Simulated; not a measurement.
**H started on an O site in orthorhombic Pca2_1 HfO2, 96 atoms, charge 0**

Level of theory: DFT, PBEsol, PAW, plane waves.

Command:

```sh
dft run in.yaml --threads 8 --pin off --max-ram 118750MiB --runs-dir r --events-out ev --progress --plain --backend cuda --devices 0, --max-vram 170GiB
```

The input less its lattice and atoms (starting moments on atoms near the defect: 1 μB in all):

```yaml
crystal:
  symmetry: { detect: false }
kpoints:
  mp_grid: { grid: [1, 1, 1], shift: [0.25, 0.25, 0.25] }
hamiltonian:
  xc: pbesol
magnetization:
  spin_polarized: true
scf:
  occupations: { method: fermi_dirac, width: 0.01 }
relax:
  f_tol: 0.03
  max_steps: 80
  escape_saddle: false
  adjacent_minimum: "off"
output:
  forces: true
  eigenvalues: true
  populations: true
```

Start:

```xyz
96
Lattice="10.4566 0.0000 0.0000 0.0000 10.0346 0.0000 0.0000 0.0000 10.0831" Properties=species:S:1:pos:R:3 pbc="T T T"
Hf    0.1874    1.3004    1.2447
Hf    0.1577    1.3421    6.3245
Hf    0.1518    6.3678    1.2301
Hf    0.1751    6.3554    6.2843
Hf    5.3936    1.3534    1.2497
Hf    5.4100    1.3392    6.2946
Hf    5.3948    6.3516    1.2316
Hf    5.3842    6.3820    6.2783
Hf    5.0327    3.6434    3.7486
Hf    5.0809    3.7034    8.8092
Hf    5.0443    8.7054    3.7711
Hf    5.0445    8.6985    8.8351
Hf   10.3053    3.6689    3.7750
Hf   10.3107    3.6611    8.7918
Hf   10.2777    8.7042    3.7741
Hf   10.2740    8.6607    8.7895
Hf    2.8144    3.6948    1.2401
Hf    2.7817    3.6500    6.2896
Hf    2.8260    8.6921    1.2509
Hf    2.7818    8.6919    6.3102
Hf    7.9977    3.6659    1.2333
Hf    8.0382    3.6814    6.2727
Hf    7.9783    8.6840    1.2357
Hf    7.9849    8.6914    6.2670
Hf    2.4186    1.3561    3.7512
Hf    2.4338    1.3399    8.8369
Hf    2.4107    6.2954    3.8161
Hf    2.4516    6.3594    8.8259
Hf    7.6843    1.3279    3.7706
Hf    7.6507    1.3382    8.8172
Hf    7.6603    6.3640    3.7852
Hf    7.6783    6.3726    8.8500
O     1.9234    0.3579    0.5463
O     1.8829    0.4045    5.6244
O     1.8885    5.3919    0.5736
O     1.9451    5.3568    5.5862
O     7.1292    0.3583    0.5460
O     7.1447    0.3607    5.6121
O     7.1552    5.3676    0.5603
O     7.1844    5.3661    5.5889
O     3.2791    4.6520    3.0517
O     3.3157    4.6204    8.1135
O     3.2727    9.6392    3.0401
O     3.3141    9.6498    8.1256
O     8.5581    4.6699    3.0837
O     8.5326    4.6807    8.1555
O     8.5815    9.6564    3.0502
O     8.5509    9.6680    8.1458
O     4.5503    4.6065    0.5950
O     4.5357    4.6408    5.5662
O     4.5086    9.6894    0.5606
O     4.5070    9.6878    5.6177
O     9.8004    4.6395    0.5557
O     9.7555    4.6778    5.6003
O     9.7502    9.6791    0.5558
O     9.7685    9.6524    5.6278
O     0.6627    0.3639    3.1101
O     0.7276    0.3501    8.0935
O     0.6768    5.3845    3.1183
O     0.7055    5.3485    8.1354
O     5.9180    0.3536    3.0713
O     5.8967    0.3550    8.1143
O     5.8936    5.3947    3.0563
O     5.9415    5.4058    8.1558
O     4.0261    2.3202    2.4936
O     3.9746    2.3021    7.5195
O     4.0028    7.3431    2.5501
O     3.9782    7.3127    7.5467
O     9.2269    2.3351    2.5575
O     9.2075    2.2676    7.5390
O     9.2592    7.3003    2.5263
O     9.2357    7.3075    7.5385
O     1.3870    2.6926    2.5598
O     1.4300    2.7109    7.5313
O     1.4071    7.7682    2.5140
O     1.4323    7.7921    7.5104
O     6.6326    2.7378    2.5552
O     6.6027    2.6607    7.5882
O     6.6598    7.7614    2.5169
O     6.6496    7.7292    7.5723
O     1.2191    2.6769    5.0626
O     1.1998    2.7161   10.0784
O     1.2167    7.7630    5.0221
O     1.2241    7.7220    0.0081
O     6.4895    2.7030    0.0119
O     6.4452    7.7673    5.0581
O     6.4783    7.7220   10.0788
O     3.8398    2.3274    5.0319
O     3.8656    2.3134   10.0803
O     3.8196    7.3395    5.0732
O     3.8199    7.3195   10.0796
O     9.0880    2.3120    5.0261
O     9.0830    2.3307    0.0020
O     9.1060    7.3639    5.0486
O     9.0629    7.3465    0.0207
H     6.4639    2.7014    5.0203
```

Steps:

| step | energy less the first (eV) | largest force component (eV/Å) |
| --- | --- | --- |
| start | 0.000 | 1.597 |
| 1 | -0.996 | 0.740 |
| 2 | -1.282 | 0.344 |
| 3 | -1.397 | 0.126 |
| 4 | -1.406 | 0.049 |
| 5 | -1.407 | 0.021 |

End:

```
Hf O H
1.0
    10.45658    0.00000    0.00000
     0.00000   10.03455    0.00000
     0.00000    0.00000   10.08314
Hf O H
32 63 1
Direct
  0.01538 0.13393 0.12458
  0.01636 0.13384 0.62465
  0.01593 0.63377 0.12489
  0.01753 0.63601 0.62462
  0.51669 0.13234 0.12289
  0.51253 0.13181 0.62122
  0.51697 0.63138 0.12491
  0.51714 0.63367 0.62441
  0.48271 0.36312 0.37586
  0.48309 0.36589 0.87249
  0.48370 0.86384 0.37195
  0.48329 0.86634 0.87402
  0.98335 0.36532 0.37346
  0.98483 0.36628 0.87623
  0.98308 0.86660 0.37391
  0.98312 0.86695 0.87520
  0.26709 0.36521 0.12433
  0.26547 0.36674 0.62562
  0.26586 0.86594 0.12395
  0.26679 0.86503 0.62341
  0.76668 0.36515 0.12529
  0.77272 0.37176 0.62716
  0.76479 0.86806 0.12508
  0.76638 0.86709 0.62430
  0.23341 0.13290 0.37417
  0.23380 0.13302 0.87427
  0.23385 0.63281 0.37340
  0.23354 0.63397 0.87491
  0.72923 0.13212 0.37801
  0.73228 0.13488 0.87070
  0.73370 0.63323 0.37398
  0.73289 0.63515 0.87569
  0.18307 0.03512 0.05512
  0.18394 0.03553 0.55593
  0.18381 0.53509 0.05578
  0.18607 0.53681 0.55559
  0.68387 0.03596 0.05082
  0.68391 0.04200 0.55782
  0.68441 0.53511 0.05569
  0.68534 0.53752 0.55655
  0.31827 0.46232 0.30601
  0.31597 0.46447 0.80595
  0.31560 0.96277 0.30587
  0.31593 0.96395 0.80379
  0.81759 0.46536 0.30463
  0.81720 0.46545 0.80763
  0.81510 0.96529 0.30569
  0.81652 0.96548 0.80450
  0.43397 0.46309 0.05462
  0.43904 0.45905 0.55916
  0.43220 0.96489 0.05318
  0.43371 0.96227 0.55367
  0.93401 0.46361 0.05649
  0.93693 0.46632 0.55481
  0.93364 0.96396 0.05611
  0.93288 0.96562 0.55436
  0.06609 0.03593 0.30540
  0.06568 0.03594 0.80530
  0.06721 0.53498 0.30524
  0.06612 0.53601 0.80514
  0.56816 0.02746 0.29521
  0.56584 0.03531 0.80365
  0.56654 0.53505 0.30642
  0.56639 0.53610 0.80608
  0.38260 0.22651 0.24994
  0.38149 0.22947 0.75031
  0.38257 0.72864 0.24916
  0.38310 0.72951 0.74971
  0.88264 0.23025 0.25007
  0.88408 0.23110 0.75098
  0.88321 0.73075 0.25043
  0.88268 0.73124 0.74986
  0.13308 0.26992 0.25048
  0.13308 0.27022 0.75075
  0.13281 0.76977 0.24990
  0.13316 0.77065 0.75018
  0.63195 0.27129 0.25537
  0.63153 0.27075 0.74074
  0.63359 0.76718 0.24971
  0.63308 0.77053 0.75016
  0.11621 0.26974 0.50040
  0.11721 0.26970 0.00080
  0.11776 0.77065 0.49936
  0.11631 0.76949 0.00012
  0.61739 0.27071 0.99836
  0.61778 0.77231 0.50025
  0.61604 0.76987 0.00063
  0.36618 0.23089 0.50177
  0.36694 0.22975 0.99959
  0.36809 0.72704 0.49966
  0.36653 0.72974 0.00000
  0.86426 0.23261 0.50126
  0.86640 0.22946 0.99964
  0.86751 0.73073 0.50044
  0.86604 0.73066 0.00079
  0.62416 0.27882 0.50154
```

The calculation finished and met its thresholds.

Time: 12 s of wall time on one NVIDIA GB200 with 8 processor threads, on a host shared with other runs; peak host memory 2.2 GiB.

Task: How much energy did the relaxation gain, and which atom moved most?

Result: 1.41 eV in 5 steps, from a start with small random displacements; atom 78 (O) moved 0.13 Å, the median atom 0.04 Å (drift of the whole cell removed).

The moment started at 1 μB and ended at 1.0 μB; no other spin state is shown. The one k point has no symmetry partners, which can distort the end along one axis.
